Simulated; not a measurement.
Several occupations of a rock salt lattice at one composition, 5 Sc, 5 Zr; 10 N. Sites, in fractions of the cell 2.315 2.315 4.629; -2.315 -2.315 4.629; 6.944 -4.629 2.315 Å:

| cell | sites |
| --- | --- |
| all | N (0.05 0.25 0.40), N (0.15 0.75 0.20), N (0.25 0.25 0.00), N (0.35 0.75 0.80), N (0.45 0.25 0.60), N (0.55 0.75 0.40), N (0.65 0.25 0.20), N (0.75 0.75 0.00), N (0.85 0.25 0.80), N (0.95 0.75 0.60), Sc (0.30 0.50 0.40), Sc (0.80 0.00 0.40), Zr (0.10 0.50 0.80) |
| 1 | Sc (0.50 0.50 0.00), Sc (0.70 0.50 0.60), Sc (0.90 0.50 0.20), Zr (0.00 0.00 0.00), Zr (0.20 0.00 0.60), Zr (0.40 0.00 0.20), Zr (0.60 0.00 0.80) |
| 2 | Sc (0.00 0.00 0.00), Sc (0.50 0.50 0.00), Sc (0.60 0.00 0.80), Zr (0.20 0.00 0.60), Zr (0.40 0.00 0.20), Zr (0.70 0.50 0.60), Zr (0.90 0.50 0.20) |
| 3 | Sc (0.20 0.00 0.60), Sc (0.40 0.00 0.20), Sc (0.90 0.50 0.20), Zr (0.00 0.00 0.00), Zr (0.50 0.50 0.00), Zr (0.60 0.00 0.80), Zr (0.70 0.50 0.60) |

Each was relaxed without symmetry on coarser meshes and computed once more. Theory: DFT PBE, scalar-relativistic, plane waves, PAW.

Plane waves to 420 eV, a k mesh through Γ of 7×6×4 on the computed 20-atom cell and Gaussian smearing (0.10 eV); no spin polarisation.

Warren–Cowley parameters of the first shell of the sublattice with most elements (negative: unlike neighbours preferred):
```tsv
cell	Sc-Zr
1	0.00
2	-0.27
3	0.13
```

**Question.** Which occupation is lowest in energy, and by how much?

**Answer.** Cells 2, 1 are lowest, within 8 meV/atom of each other and so too close to rank here.
```
cell E − E(lowest) (meV/atom) V (Å³/atom)
   2                       0.0        11.79
   1                       6.1        11.79
   3                       8.5        11.79
```

The final mesh leaves forces up to 0.17 eV/Å and stresses up to 0.9 GPa: the relaxation ran on a coarser mesh, so the cell's shape, its bonds and its energy belong partly to that mesh.

Cost: 6 runs of about 13 core-minutes in all (earlier runs that led there not counted), on Intel Xeon 6975P-C (Granite Rapids) (shared hosts).